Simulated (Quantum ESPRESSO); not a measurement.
# TiSn in Quantum ESPRESSO: convergence with SCF threshold

The system is TiSn.

```xyz
2
Lattice="0.0000 2.8005 2.8005 2.8005 0.0000 2.8005 2.8005 2.8005 0.0000" Properties=species:S:1:pos:R:3 pbc="T T T"
Ti   -0.0370    0.0082    0.0047
Sn    2.7992    2.8155    2.8021
```

The cell was built by a generator and needn't be a form met in nature.

The cell isn't the ideal one: atoms moved at random, drawn with an rms of 0.05 Å.

```yaml
Program: Quantum ESPRESSO 7.5
Task: single point
Functional: LDA
Potentials_or_basis: PseudoDojo 0.4.1 SR LDA stringent
Cutoff: 1170 eV
Density_cutoff: 4680 eV
k_mesh: 4 × 4 × 4
Occupations: cold, width 0.1 eV
Spin: no spin polarisation
```

These are the settings of the first run; the series varies SCF threshold, with any setting tied to it.

Hardware: 1 thread of Arm Neoverse V1 (shared host).

The values tried are 0.001 Ry, 0.0001 Ry, 1e-05 Ry, 1e-06 Ry, 1e-07 Ry, 1e-08 Ry, 1e-10 Ry, 1e-12 Ry, loosest first. From which on does the largest force stay within 0.005 eV/Å of the tightest run that finished?

From 1e-06 Ry on.

```csv
SCF threshold,"energy less the tightest run, at zero smearing (meV/atom)",pressure (GPa),largest force (eV/Å),SCF cycles,CPU time (s),peak memory (GiB)
0.001 Ry,0.04,-7.71,0.246,4,30,0.12
0.0001 Ry,0.01,-7.89,0.251,5,35,0.11
1e-05 Ry,0.01,-7.89,0.251,5,35,0.11
1e-06 Ry,0.00,-7.77,0.240,7,46,0.11
1e-07 Ry,0.00,-7.83,0.240,8,51,0.11
1e-08 Ry,0.00,-7.93,0.240,9,57,0.11
1e-10 Ry,0.00,-7.91,0.240,11,67,0.11
1e-12 Ry,0.00,-7.90,0.240,13,77,0.11
```

Against the tightest run, the energy stays within 1 meV/atom from 0.001 Ry on; the pressure stays within 0.1 GPa from 1e-07 Ry on. The tightest run that finished is the yardstick and may itself not be fully converged.

Caveat, for the tightest run too: the k mesh is coarse (spacing up to 0.49 Å⁻¹), so the values aren't converged.
